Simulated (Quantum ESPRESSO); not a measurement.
# LiF (Griceite): zone-centre phonons, part 3 of 4

Aim: the zone-centre modes of LiF (Griceite).

Quantum ESPRESSO 7.5; DFT LDA, scalar-relativistic, plane waves, GBRV ultrasoft pseudopotentials.

So far. Step 6 (Modes with the sum rule): The rule also moves an optical mode by 1.2 cm⁻¹. Step 7 (Modes along a direction of q (1 0 0)): The field moves one mode, from 344 to 670 cm⁻¹; the others stay.

**9. Zone-centre response, volume × 0.94**

It starts from a fresh copy of the ground state of step 8.

Contents of ph.in:

```
phonons
&inputph
   prefix = 'x'
   outdir = './tmp'
   fildyn = 's.dyn'
   tr2_ph = 1.0d-18
   epsil = .true.
/
0.000000000000 0.000000000000 0.000000000000
```

Run with:

```sh
> OMP_NUM_THREADS=1 mpirun -n 4 ph.x -nk 4 -in ph.in > ph.out
```

The program printed:

```text
[banners, grids, parts of the stress and lines that vanish by symmetry left out]
[banner, memory and clock lines left out]
Program PHONON v.7.5

     ./tmp/x.save/

     IMPORTANT: XC functional enforced from input :
     Exchange-correlation= PZ
                           (   1   1   0   0   0   0   0)
     Any further DFT definition will be discarded
     Please, verify this is what you really want

     G-vector sticks info

     Reading collected, re-writing distributed wavefunctions in ./tmp/

     Number and degeneracy of irreps per q-point
       N         xq(1)         xq(2)         xq(3)   N irreps
       1   0.000000000   0.000000000   0.000000000       2
        3   3

     Calculation of q =    0.0000000   0.0000000   0.0000000

     phonons

     bravais-lattice index     =            0
     lattice parameter (alat)  =       5.1205  a.u.
     unit-cell volume          =      94.9316 (a.u.)^3
     number of atoms/cell      =            2
     number of atomic types    =            2
     kinetic-energy cut-off    =      55.0000  Ry
     charge density cut-off    =     440.0000  Ry
     convergence threshold     =      1.0E-18
     beta                      =       0.7000
     number of iterations used =            4
     Exchange-correlation= PZ
                           (   1   1   0   0   0   0   0)

     celldm(1)=    5.12046  celldm(2)=    0.00000  celldm(3)=    0.00000
     celldm(4)=    0.00000  celldm(5)=    0.00000  celldm(6)=    0.00000

     crystal axes: (cart. coord. in units of alat)
               a(1) = ( -0.7071  0.0000  0.7071 )
               a(2) = (  0.0000  0.7071  0.7071 )
               a(3) = ( -0.7071  0.7071  0.0000 )

     reciprocal axes: (cart. coord. in units 2 pi/alat)
               b(1) = ( -0.7071 -0.7071  0.7071 )
               b(2) = (  0.7071  0.7071  0.7071 )
               b(3) = ( -0.7071  0.7071 -0.7071 )

     Atoms inside the unit cell:

     Cartesian axes

     site n.  atom      mass           positions (alat units)
        1  Li      6.9400   tau(    1) = (    0.00000    0.00000    0.00000  )
        2  F      18.9984   tau(    2) = (   -0.70711    0.70711    0.70711  )

     Computing dynamical matrix for
                    q = (   0.0000000   0.0000000   0.0000000 )

     49 Sym.Ops. (with q -> -q+G )

     G cutoff =  292.2202  (  14841 G-vectors)     FFT grid: ( 36, 36, 36)
     G cutoff =  146.1101  (   5209 G-vectors)  smooth grid: ( 25, 25, 25)
     number of k points=    72
                       cart. coord. in units 2pi/alat
        k(    1) = (   0.0000000   0.0000000   0.0000000), wk =   0.0011574
        k(    2) = (  -0.0589256   0.0589256  -0.0589256), wk =   0.0092593
        k(    3) = (  -0.1178511   0.1178511  -0.1178511), wk =   0.0092593
        [... further k-points left out ...]

     PseudoPot. # 1 for Li read from file:
     ./pseudo/Li.upf
     Pseudo is Ultrasoft, Zval =  3.0
     Using radial grid of  751 points,  5 beta functions with:
                l(1) =   0
                l(2) =   0
                l(3) =   0
                l(4) =   1
                l(5) =   1
     Q(r) pseudized with 10 coefficients,  rinner =    1.150   1.150   1.150

     PseudoPot. # 2 for F  read from file:
     ./pseudo/F.upf
     Pseudo is Ultrasoft, Zval =  7.0
     Using radial grid of  799 points,  4 beta functions with:
                l(1) =   0
                l(2) =   0
                l(3) =   1
                l(4) =   1
     Q(r) pseudized with  8 coefficients,  rinner =    0.950   0.950   0.950

     Mode symmetry, O_h (m-3m)  point group:

     Electric field:
     Dielectric constant
     Born effective charges as d Force / d E

     Atomic displacements:
     There are    2 irreducible representations

     Representation     1      3 modes -  To be done

     Representation     2      3 modes -  To be done

     Alpha used in Ewald sum =   2.8000

     Electric Fields Calculation

      iter #   1   av.it.:   5.7
      thresh= 1.000E-02 alpha_mix =  0.700 |ddv_scf|^2 =  6.284E-09

      iter #   2   av.it.:  10.2
      thresh= 7.927E-06 alpha_mix =  0.700 |ddv_scf|^2 =  1.470E-10

      iter #   3   av.it.:  10.1
      thresh= 1.213E-06 alpha_mix =  0.700 |ddv_scf|^2 =  3.264E-12

      iter #   4   av.it.:   9.9
      thresh= 1.807E-07 alpha_mix =  0.700 |ddv_scf|^2 =  2.401E-14

      iter #   5   av.it.:  10.4
      thresh= 1.549E-08 alpha_mix =  0.700 |ddv_scf|^2 =  4.710E-17

      iter #   6   av.it.:  10.3
      thresh= 6.863E-10 alpha_mix =  0.700 |ddv_scf|^2 =  1.768E-19

     End of electric fields calculation

          Dielectric constant in cartesian axis

          (       2.129591367       0.000000000       0.000000000 )
          (       0.000000000       2.129591367      -0.000000000 )
          (       0.000000000      -0.000000000       2.129591367 )

          Effective charges (d Force / dE) in cartesian axis without acoustic sum rule applied (asr)

           atom    1  Li    Mean Z*:        1.03132
      Ex  (        1.03132       -0.00000       -0.00000 )
      Ey  (       -0.00000        1.03132       -0.00000 )
      Ez  (        0.00000        0.00000        1.03132 )
           atom    2  F     Mean Z*:       -1.03083
      Ex  (       -1.03083       -0.00000       -0.00000 )
      Ey  (       -0.00000       -1.03083        0.00000 )
      Ez  (       -0.00000        0.00000       -1.03083 )

          Effective charges Sum: Mean:        0.00049
              0.00049       -0.00000       -0.00000
             -0.00000        0.00049        0.00000
             -0.00000        0.00000        0.00049

          Effective charges (d Force / dE) in cartesian axis with asr applied:
           atom    1  Li    Mean Z*:        1.03108
      E*x (        1.03108        0.00000        0.00000 )
      E*y (        0.00000        1.03108       -0.00000 )
      E*z (        0.00000       -0.00000        1.03108 )
           atom    2  F     Mean Z*:       -1.03108
      E*x (       -1.03108       -0.00000       -0.00000 )
      E*y (       -0.00000       -1.03108        0.00000 )
      E*z (       -0.00000        0.00000       -1.03108 )

     Representation #   1 modes #   1   2   3

     Self-consistent Calculation

      iter #   1   av.it.:   6.9
      thresh= 1.000E-02 alpha_mix =  0.700 |ddv_scf|^2 =  1.943E-06

      iter #   2   av.it.:  10.7
      thresh= 1.394E-04 alpha_mix =  0.700 |ddv_scf|^2 =  4.818E-09

      iter #   3   av.it.:  10.7
      thresh= 6.941E-06 alpha_mix =  0.700 |ddv_scf|^2 =  9.746E-12

      iter #   4   av.it.:  10.4
      thresh= 3.122E-07 alpha_mix =  0.700 |ddv_scf|^2 =  2.837E-14

      iter #   5   av.it.:  10.7
      thresh= 1.684E-08 alpha_mix =  0.700 |ddv_scf|^2 =  4.165E-16

      iter #   6   av.it.:  11.0
      thresh= 2.041E-09 alpha_mix =  0.700 |ddv_scf|^2 =  6.497E-19

     End of self-consistent calculation

     Convergence has been achieved

     Representation #   2 modes #   4   5   6

     Self-consistent Calculation

      iter #   1   av.it.:   5.4
      thresh= 1.000E-02 alpha_mix =  0.700 |ddv_scf|^2 =  1.972E-07

      iter #   2   av.it.:  10.0
      thresh= 4.441E-05 alpha_mix =  0.700 |ddv_scf|^2 =  8.453E-09

      iter #   3   av.it.:  10.3
      thresh= 9.194E-06 alpha_mix =  0.700 |ddv_scf|^2 =  1.105E-11

      iter #   4   av.it.:  10.6
      thresh= 3.325E-07 alpha_mix =  0.700 |ddv_scf|^2 =  1.574E-13

      iter #   5   av.it.:  10.6
      thresh= 3.968E-08 alpha_mix =  0.700 |ddv_scf|^2 =  6.731E-16

      iter #   6   av.it.:  10.9
      thresh= 2.594E-09 alpha_mix =  0.700 |ddv_scf|^2 =  2.130E-18

      iter #   7   av.it.:  10.8
      thresh= 1.459E-10 alpha_mix =  0.700 |ddv_scf|^2 =  4.808E-20

     End of self-consistent calculation

     Convergence has been achieved

     Number of q in the star =    1
     List of q in the star:
          1   0.000000000   0.000000000   0.000000000

          Dielectric constant in cartesian axis

          (       2.129591367       0.000000000       0.000000000 )
          (       0.000000000       2.129591367      -0.000000000 )
          (       0.000000000      -0.000000000       2.129591367 )

          Effective charges (d Force / dE) in cartesian axis without acoustic sum rule applied (asr)

           atom    1  Li    Mean Z*:        1.03132
      Ex  (        1.03132       -0.00000       -0.00000 )
      Ey  (       -0.00000        1.03132       -0.00000 )
      Ez  (        0.00000        0.00000        1.03132 )
           atom    2  F     Mean Z*:       -1.03083
      Ex  (       -1.03083       -0.00000       -0.00000 )
      Ey  (       -0.00000       -1.03083        0.00000 )
      Ez  (       -0.00000        0.00000       -1.03083 )

          Effective charges Sum: Mean:        0.00049
              0.00049       -0.00000       -0.00000
             -0.00000        0.00049        0.00000
             -0.00000        0.00000        0.00049

          Effective charges (d Force / dE) in cartesian axis with asr applied:
           atom    1  Li    Mean Z*:        1.03108
      E*x (        1.03108        0.00000        0.00000 )
      E*y (        0.00000        1.03108       -0.00000 )
      E*z (        0.00000       -0.00000        1.03108 )
           atom    2  F     Mean Z*:       -1.03108
      E*x (       -1.03108       -0.00000       -0.00000 )
      E*y (       -0.00000       -1.03108        0.00000 )
      E*z (       -0.00000        0.00000       -1.03108 )

     Diagonalizing the dynamical matrix

     q = (    0.000000000   0.000000000   0.000000000 )

 **************************************************************************
     freq (    1) =      -0.417204 [THz] =     -13.916420 [cm-1]
     freq (    2) =      -0.417204 [THz] =     -13.916420 [cm-1]
     freq (    3) =      -0.417204 [THz] =     -13.916420 [cm-1]
     freq (    4) =      11.953499 [THz] =     398.725821 [cm-1]
     freq (    5) =      11.953499 [THz] =     398.725821 [cm-1]
     freq (    6) =      11.953499 [THz] =     398.725821 [cm-1]
 **************************************************************************

     Mode symmetry, O_h (m-3m)  point group:

     freq (   1-   3) =        -13.9  [cm-1]   --> T_1u G_15  G_4- I
     freq (   4-   6) =        398.7  [cm-1]   --> T_1u G_15  G_4- I
```

The job ended after 21 s (4 MPI ranks of Arm Neoverse V2, shared host; 81 s of CPU time).

Numbers from this step:

* miss of the charge sum rule: 4.90e-4 e
* largest acoustic frequency at the zone centre before the sum rule: -13.92 cm⁻¹
* highest optical zone-centre mode (no LO-TO term): 398.7 cm⁻¹
* lowest optical zone-centre mode: 398.7 cm⁻¹
* mean high-frequency dielectric constant: 2.130
* largest Born charge in size (third of the trace): 1.031 e

Born charge (rows field, columns displacement), before the sum rule (e), principal values of the symmetric part by kind of site:

```tsv
atom	atoms with these values	low	middle	high	mean
Li1	1	1.03	1.03	1.03	1.03
F2	1	-1.03	-1.03	-1.03	-1.03
```

In full for Li1:

```
1.03 0.00 0.00
0.00 1.03 0.00
0.00 0.00 1.03
```

High-frequency dielectric tensor:

```
2.13 0.00 0.00
0.00 2.13 0.00
0.00 0.00 2.13
```

The highest optical mode without the LO-TO term lies at 398.7 cm⁻¹.

**10. Self-consistent run for the response, volume × 0.97**

Contents of scf.in:

```
&control
   calculation = 'scf'
   prefix = 'x'
   outdir = './tmp'
   pseudo_dir = './pseudo'
   tprnfor = .true.
   tstress = .true.
/
&system
   ibrav = 0
   nat = 2
   ntyp = 2
   ecutwfc = 55.0
   ecutrho = 440.0
   occupations = 'fixed'
   nbnd = 7
/
&electrons
   conv_thr = 1.0d-12
   mixing_beta = 0.7
   electron_maxstep = 100
/
ATOMIC_SPECIES
 Li      6.9400  Li.upf
 F      18.9984  F.upf
CELL_PARAMETERS angstrom
    -1.936166619    0.000000000    1.936166619
     0.000000000    1.936166619    1.936166619
    -1.936166619    1.936166619    0.000000000
ATOMIC_POSITIONS crystal
 Li     0.000000000   0.000000000   0.000000000
 F      0.500000000   0.500000000   0.500000000
K_POINTS automatic
 12 12 12 0 0 0
```

Run with:

```sh
> OMP_NUM_THREADS=1 mpirun -n 4 pw.x -nk 4 -in scf.in > scf.out
```

The program printed:

```text
[banners, grids, parts of the stress and lines that vanish by symmetry left out]
[banner, memory and clock lines left out]
Program PWSCF v.7.5

[...]
kinetic-energy cutoff     =      55.0000  Ry
     charge density cutoff     =     440.0000  Ry
     scf convergence threshold =      1.0E-12
[...]
Exchange-correlation=  SLA  PZ   NOGX NOGC
                           (   1   1   0   0   0   0   0)
[...]
48 Sym. Ops., with inversion, found
[...]
number of k points=    72
[...]
End of self-consistent calculation
[...]
highest occupied, lowest unoccupied level (ev):     1.4727   11.4244
!    total energy              =     -63.13989839 Ry
[...]
convergence has been achieved in  10 iterations
[...]
atom    1 type  1   force =     0.00000000    0.00000000    0.00000000
     atom    2 type  2   force =     0.00000000    0.00000000   -0.00000000
     Total force =     0.000000     Total SCF correction =     0.000000
[...]
total   stress  (Ry/bohr**3)                   (kbar)     P=       28.18
[...]
XML data file, charge density, pseudopotentials, collected wavefunctions
```

Run time: 2.2 s. Hardware: 4 MPI ranks; 8.4 s of CPU time.

This step gave:

| Item | Value |
| --- | --- |
| volume per atom | 7.258 Å³ |
| pressure | 2.818 GPa |
| gap on the k-mesh | 9.952 eV |

**11. Linear response at Γ, volume × 0.97**

It starts from a fresh copy of the ground state of step 10.

ph.in is that of step 9.

Run with:

```sh
> OMP_NUM_THREADS=1 mpirun -n 4 ph.x -nk 4 -in ph.in > ph.out
```

The program printed:

```text
[banners, grids, parts of the stress and lines that vanish by symmetry left out]
[banner, memory and clock lines left out]
Program PHONON v.7.5

[...]
Exchange-correlation= PZ
                           (   1   1   0   0   0   0   0)
[...]
kinetic-energy cut-off    =      55.0000  Ry
     charge density cut-off    =     440.0000  Ry
     convergence threshold     =      1.0E-18
[...]
Exchange-correlation= PZ
                           (   1   1   0   0   0   0   0)
[...]
q = (   0.0000000   0.0000000   0.0000000 )
     49 Sym.Ops. (with q -> -q+G )
     G cutoff =  298.4050  (  15353 G-vectors)     FFT grid: ( 36, 36, 36)
     G cutoff =  149.2025  (   5329 G-vectors)  smooth grid: ( 25, 25, 25)
     number of k points=    72
[...]
Mode symmetry, O_h (m-3m)  point group:
[...]
Dielectric constant
[...]
End of electric fields calculation
          Dielectric constant in cartesian axis
[...]
Ey  (        0.00000        1.03492       -0.00000 )
      Ez  (        0.00000       -0.00000        1.03492 )
           atom    2  F     Mean Z*:       -1.03443
      Ex  (       -1.03443       -0.00000       -0.00000 )
      Ey  (       -0.00000       -1.03443        0.00000 )
      Ez  (       -0.00000        0.00000       -1.03443 )
          Effective charges Sum: Mean:        0.00049
[...]
Effective charges (d Force / dE) in cartesian axis with asr applied:
           atom    1  Li    Mean Z*:        1.03467
[...]
atom    2  F     Mean Z*:       -1.03467
[...]
q = (    0.000000000   0.000000000   0.000000000 )
[...]
freq (    1) =      -0.479851 [THz] =     -16.006116 [cm-1]
     freq (    2) =      -0.479851 [THz] =     -16.006116 [cm-1]
     freq (    3) =      -0.479851 [THz] =     -16.006116 [cm-1]
     freq (    4) =      11.096213 [THz] =     370.129821 [cm-1]
     freq (    5) =      11.096213 [THz] =     370.129821 [cm-1]
     freq (    6) =      11.096213 [THz] =     370.129821 [cm-1]
[...]
Mode symmetry, O_h (m-3m)  point group:
     freq (   1-   3) =        -16.0  [cm-1]   --> T_1u G_15  G_4- I
     freq (   4-   6) =        370.1  [cm-1]   --> T_1u G_15  G_4- I
```

Run time: 21 s. Hardware: 4 MPI ranks; 82 s of CPU time.

This step gave:

* largest acoustic frequency at the zone centre before the sum rule: -16.01 cm⁻¹
* highest optical zone-centre mode (no LO-TO term): 370.1 cm⁻¹
* lowest optical zone-centre mode: 370.1 cm⁻¹
* mean high-frequency dielectric constant: 2.120
* largest Born charge in size (third of the trace): 1.035 e

Born charge (rows field, columns displacement), before the sum rule (e), principal values of the symmetric part by kind of site:

```tsv
atom	atoms with these values	low	middle	high	mean
Li1	1	1.03	1.03	1.03	1.03
F2	1	-1.03	-1.03	-1.03	-1.03
```

In full for Li1:

```
1.03 0.00 0.00
0.00 1.03 0.00
0.00 0.00 1.03
```

The highest optical mode without the LO-TO term lies at 370.1 cm⁻¹, -28.6 from the run before.

**12. Ground state, volume × 1.03**

scf.in, as its differences from that of step 10:

```diff
@@ -26,5 +26,5 @@
 CELL_PARAMETERS angstrom
-    -1.936166619    0.000000000    1.936166619
-     0.000000000    1.936166619    1.936166619
-    -1.936166619    1.936166619    0.000000000
+    -1.975291637    0.000000000    1.975291637
+     0.000000000    1.975291637    1.975291637
+    -1.975291637    1.975291637    0.000000000
 ATOMIC_POSITIONS crystal
```

Run with:

```sh
> OMP_NUM_THREADS=1 mpirun -n 4 pw.x -nk 4 -in scf.in > scf.out
```

The program printed:

```text
[banners, grids, parts of the stress and lines that vanish by symmetry left out]
[banner, memory and clock lines left out]
Program PWSCF v.7.5

[...]
kinetic-energy cutoff     =      55.0000  Ry
     charge density cutoff     =     440.0000  Ry
     scf convergence threshold =      1.0E-12
[...]
Exchange-correlation=  SLA  PZ   NOGX NOGC
                           (   1   1   0   0   0   0   0)
[...]
48 Sym. Ops., with inversion, found
[...]
number of k points=    72
[...]
End of self-consistent calculation
[...]
highest occupied, lowest unoccupied level (ev):     0.9399   10.2909
!    total energy              =     -63.13994133 Ry
[...]
convergence has been achieved in   9 iterations
[...]
atom    1 type  1   force =    -0.00000000   -0.00000000   -0.00000000
     atom    2 type  2   force =    -0.00000000    0.00000000   -0.00000000
     Total force =     0.000000     Total SCF correction =     0.000000
[...]
total   stress  (Ry/bohr**3)                   (kbar)     P=      -24.16
[...]
XML data file, charge density, pseudopotentials, collected wavefunctions
```

Run time: 2 s. Hardware: 4 MPI ranks; 7.9 s of CPU time.

This step gave:

* volume per atom: 7.707 Å³
* pressure: -2.416 GPa
* gap on the k-mesh: 9.351 eV

**13. Zone-centre response, volume × 1.03**

It starts from a fresh copy of the ground state of step 12.

ph.in is that of step 11.

Run with:

```sh
> OMP_NUM_THREADS=1 mpirun -n 4 ph.x -nk 4 -in ph.in > ph.out
```

The program printed:

```text
[banners, grids, parts of the stress and lines that vanish by symmetry left out]
[banner, memory and clock lines left out]
Program PHONON v.7.5

[...]
Exchange-correlation= PZ
                           (   1   1   0   0   0   0   0)
[...]
kinetic-energy cut-off    =      55.0000  Ry
     charge density cut-off    =     440.0000  Ry
     convergence threshold     =      1.0E-18
[...]
Exchange-correlation= PZ
                           (   1   1   0   0   0   0   0)
[...]
q = (   0.0000000   0.0000000   0.0000000 )
     49 Sym.Ops. (with q -> -q+G )
     G cutoff =  310.5869  (  16361 G-vectors)     FFT grid: ( 36, 36, 36)
     G cutoff =  155.2934  (   5769 G-vectors)  smooth grid: ( 25, 25, 25)
     number of k points=    72
[...]
Mode symmetry, O_h (m-3m)  point group:
[...]
Dielectric constant
[...]
End of electric fields calculation
          Dielectric constant in cartesian axis
[...]
Ey  (       -0.00000        1.04167       -0.00000 )
      Ez  (        0.00000       -0.00000        1.04167 )
           atom    2  F     Mean Z*:       -1.04115
      Ex  (       -1.04115        0.00000       -0.00000 )
      Ey  (        0.00000       -1.04115        0.00000 )
      Ez  (       -0.00000        0.00000       -1.04115 )
          Effective charges Sum: Mean:        0.00052
[...]
Effective charges (d Force / dE) in cartesian axis with asr applied:
           atom    1  Li    Mean Z*:        1.04141
[...]
atom    2  F     Mean Z*:       -1.04141
[...]
q = (    0.000000000   0.000000000   0.000000000 )
[...]
freq (    1) =      -0.523379 [THz] =     -17.458056 [cm-1]
     freq (    2) =      -0.523379 [THz] =     -17.458056 [cm-1]
     freq (    3) =      -0.523379 [THz] =     -17.458056 [cm-1]
     freq (    4) =       9.483343 [THz] =     316.330266 [cm-1]
     freq (    5) =       9.483343 [THz] =     316.330266 [cm-1]
     freq (    6) =       9.483343 [THz] =     316.330266 [cm-1]
[...]
Mode symmetry, O_h (m-3m)  point group:
     freq (   1-   3) =        -17.5  [cm-1]   --> T_1u G_15  G_4- I
     freq (   4-   6) =        316.3  [cm-1]   --> T_1u G_15  G_4- I
```

The job ended after 21 s (4 MPI ranks; 85 s of CPU time).

Numbers from this step:

- miss of the charge sum rule: 5.20e-4 e
- largest acoustic frequency at the zone centre before the sum rule: -17.46 cm⁻¹
- highest optical zone-centre mode (no LO-TO term): 316.3 cm⁻¹
- lowest optical zone-centre mode: 316.3 cm⁻¹
- mean high-frequency dielectric constant: 2.103
- largest Born charge in size (third of the trace): 1.042 e

Born charge (rows field, columns displacement), before the sum rule (e), principal values of the symmetric part by kind of site:

```tsv
atom	atoms with these values	low	middle	high	mean
Li1	1	1.04	1.04	1.04	1.04
F2	1	-1.04	-1.04	-1.04	-1.04
```

In full for Li1:

```
1.04 0.00 0.00
0.00 1.04 0.00
0.00 0.00 1.04
```

The highest optical mode without the LO-TO term lies at 316.3 cm⁻¹, -53.8 from the run before.

(Part 3 of 4 ends here.)

[Host names and launcher messages were left out of these logs when they were recorded.]

[Logs are printed without paths, hosts, clocks, repeated set-up lines and the standing remarks that a program may print on its own settings, such as how far it seeks lower states.]

[Hosts, paths, dates, database ids (printed as entryN), source tags and the programs' standing remarks are cut or masked in the printed files.]
